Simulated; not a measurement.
# CaSi2 (AlB2 type): a single-point run

Wanted: a converged single-point run for CaSi2 (AlB2 type), and a check of what comes out. The structure is shown as the input types it.

Program: an electronic-structure code. Level of theory: DFT PBE, scalar-relativistic, plane waves, PAW. These are calculated values, not measurements.

1 further run of the same task is left out (set aside as unsound or not needed). Runs told in other sessions of the task aren't counted.

## (1) The system as given

It takes space group P6/mmm (No. 191, hexagonal). Conventional cell: a = 4.092 Å, b = 4.092 Å, c = 4.245 Å, α = 90.00°, β = 90.00°, γ = 120.00°. Ca (site symmetry 6/mmm) is surrounded by 12 Si at 3.18 Å. Si (site symmetry -6m2) is surrounded by 3 Si at 2.36 Å and 6 Ca at 3.18 Å.

Coordinates:

```cif
data_structure
_symmetry_space_group_name_H-M 'P6/mmm'
_symmetry_Int_Tables_number 191
_cell_length_a 4.0916
_cell_length_b 4.0916
_cell_length_c 4.2450
_cell_angle_alpha 90.000
_cell_angle_beta 90.000
_cell_angle_gamma 120.000
_cell_volume 61.55
loop_
_atom_site_label
_atom_site_type_symbol
_atom_site_symmetry_multiplicity
_atom_site_Wyckoff_symbol
_atom_site_fract_x
_atom_site_fract_y
_atom_site_fract_z
_atom_site_occupancy
Ca1 Ca 1 a 0.00000 0.00000 0.00000 1
Si1 Si 2 d 0.33333 0.66667 0.50000 1
```

## (2) The run

The input, input.yaml:

```yaml
crystal:
  lattice:
    - [4.091645874281, 2.88676155457e-11, 0.0]
    - [-2.045822937165, 3.543469270402, 0.0]
    - [0.0, 0.0, 4.2449516498]
  atoms:
    - { symbol: Ca, position: [0.0, 0.0, 0.0] }
    - { symbol: Si, position: [0.3333333333333, 0.6666666666667, 0.5] }
    - { symbol: Si, position: [0.6666666666667, 0.3333333333333, 0.5] }
basis:
  ecutwfc: 420
  ecutrho_ratio: 4
kpoints:
  mp_grid: { grid: [1, 1, 1] }
hamiltonian:
  xc: pbe
scf:
  occupations: { method: gaussian, width: 0.05 }
  max_iter: 80
output:
  forces: true
  stress: true
```

On the command line:

```console
> dft run input.yaml --threads 2 --pin off --max-ram 2662MiB --backend cpu --events-out ev --progress --plain --runs-dir out
```

Q: Will this input give a usable result? If not, why, and what should change?

The program finished normally. It gives a pressure of 25 GPa, which is large; a structure far from rest gives such values too, whatever the setting.

The suspect setting: kpoints.mp_grid.grid is [1, 1, 1]. One k-point can't sample the Brillouin zone of so small a cell.

To check: set kpoints.mp_grid.grid to [10, 10, 8].

Of two timed runs behind this (inputs of 3 atoms), the shorter needed 0.35 s of wall time and the longer 12 s, on 2 threads of Arm Neoverse V2. Of these: PBE single point, 12 s. The hosts were shared with other jobs. The program was a development build.
